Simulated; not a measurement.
Theory: DFT PBE, scalar-relativistic, plane waves, PAW. Settings: cutoff 420 eV, Γ-centred meshes spaced at most about 0.3 Å⁻¹, and about 0.25 Å⁻¹ or finer for metals (2π included), Gaussian smearing. Spin is collinear in cells that carry moments; the others ran without spin or lost their moments.

Each guess is relaxed in cell and atoms at zero pressure, on a coarse mesh first where it starts far from rest and then on a converged one. The steps can't lower the symmetry of the start, but it can rise. Energies are static (0 K, no zero-point motion).

Two unrelaxed guesses for Mg4TiN:

A. (collinear spin from parallel moments)

```yaml
crystal:
  lattice:
    - [0.00000, 3.78789, 3.78789]
    - [3.78789, 0.00000, 3.78789]
    - [3.78789, 3.78789, 0.00000]
  atoms:
    - { symbol: Mg, position: [0.40274, 0.40274, 0.40274] }
    - { symbol: Mg, position: [0.40274, 0.40274, 0.79177] }
    - { symbol: Mg, position: [0.40274, 0.79177, 0.40274] }
    - { symbol: Mg, position: [0.79177, 0.40274, 0.40274] }
    - { symbol: Ti, position: [0.75000, 0.75000, 0.75000] }
    - { symbol: N, position: [0.25000, 0.25000, 0.25000] }
```

B. (collinear spin from parallel moments)

```yaml
crystal:
  lattice:
    - [3.52501, 0.00000, 0.00000]
    - [-1.76250, 3.05274, 0.00000]
    - [0.00000, 0.00000, 7.73035]
  atoms:
    - { symbol: Mg, position: [0.33333, 0.66667, 0.75960] }
    - { symbol: Mg, position: [0.33333, 0.66667, 0.24040] }
    - { symbol: Mg, position: [0.66667, 0.33333, 0.75960] }
    - { symbol: Mg, position: [0.66667, 0.33333, 0.24040] }
    - { symbol: Ti, position: [0.00000, 0.00000, 0.50000] }
    - { symbol: N, position: [0.00000, 0.00000, 0.00000] }
```

Task: Do they relax into the same structure? If not, which is lower?

Result: No. A ends lower, by 274 meV/atom. A: F-43m at 18.1 Å³/atom → F-43m at 27.5 Å³/atom; B: P6/mmm at 13.9 Å³/atom → P6/mmm at 17.9 Å³/atom. Counting Mg or Ti atoms around N (for each partner element, those within 1.25 times its shortest distance or 1.15 times the sum of covalent radii, where it is the nearest in units of that sum or under 1.3), the end of A has N 4 and the end of B has N 2. End of A. Conventional cell: a = 8.705 Å. Mg has 1 N at 1.95 Å, 3 Mg at 2.98 Å, 3 Mg at 3.18 Å and 3 Ti at 3.60 Å; around Ti lie 12 Mg at 3.60 Å; N has 4 Mg at 1.95 Å. End of B. Conventional cell: a = 4.826 Å, c = 5.331 Å. Mg has 5 Mg at 2.65–2.79 Å, 3 Ti at 3.08 Å and 3 N at 3.09 Å; Ti is surrounded by 2 N at 2.67 Å and 12 Mg at 3.08 Å; N is surrounded by 2 Ti at 2.67 Å and 12 Mg at 3.09 Å.

Ends held by symmetry can be saddle points. Neither end is the lowest form computed: that has space group P4/mmm (No. 123) and lies 273 meV/atom below the better end. Even the lowest of the cells shown lies +0.45 eV/atom against the elements. The magnetic state reached may not be the lowest. Some types were kept out of the candidates beforehand, so the set may lack a known form.
